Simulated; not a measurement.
**Relaxing rhodium (A15)**

Theory: DFT, PBE, plane waves (420 eV) with PAW, scalar-relativistic.

k-point mesh 6×6×6, Fermi-Dirac smearing 0.1 eV, no spin polarisation. Cell and atoms relax.

Starting structure:

```yaml
crystal:
  lattice:
    - [4.7916057449, 0.0, 0.0]
    - [0.0, 4.7916057449, 0.0]
    - [0.0, 0.0, 4.7916057449]
  atoms:
    - { symbol: Rh, position: [0.0, 0.0, 0.0] }
    - { symbol: Rh, position: [0.5, 0.5, 0.5] }
    - { symbol: Rh, position: [0.25, 0.0, 0.5] }
    - { symbol: Rh, position: [0.75, 0.0, 0.5] }
    - { symbol: Rh, position: [0.5, 0.25, 0.0] }
    - { symbol: Rh, position: [0.5, 0.75, 0.0] }
    - { symbol: Rh, position: [0.0, 0.5, 0.25] }
    - { symbol: Rh, position: [0.0, 0.5, 0.75] }
hamiltonian:
  xc: pbe
  pseudopotentials:
    kind: paw
    paw:
      Rh: "pseudopotentials/Rh.paw"
basis:
  ecutwfc: 420
  fft_grid_basis: typed
kpoints:
  mp_grid: { grid: [6, 6, 6], shift: [0, 0, 0] }
magnetization:
  spin_polarized: false
scf:
  occupations: { method: fermi_dirac, width: 0.1 }
relax:
  max_steps: 60
  f_tol: 0.01
  cell: {}
```

What cell does the relaxation end in?

Pm-3n with a = 4.886 Å; 14.58 Å³ per atom against 13.75 at the start (6.0 %).

How much energy does the relaxation gain?

38.2 meV per atom.

The PBE relaxation behind this (8 atoms in its input) took 43 s on 2 threads (processor not recorded). The program was a development build.
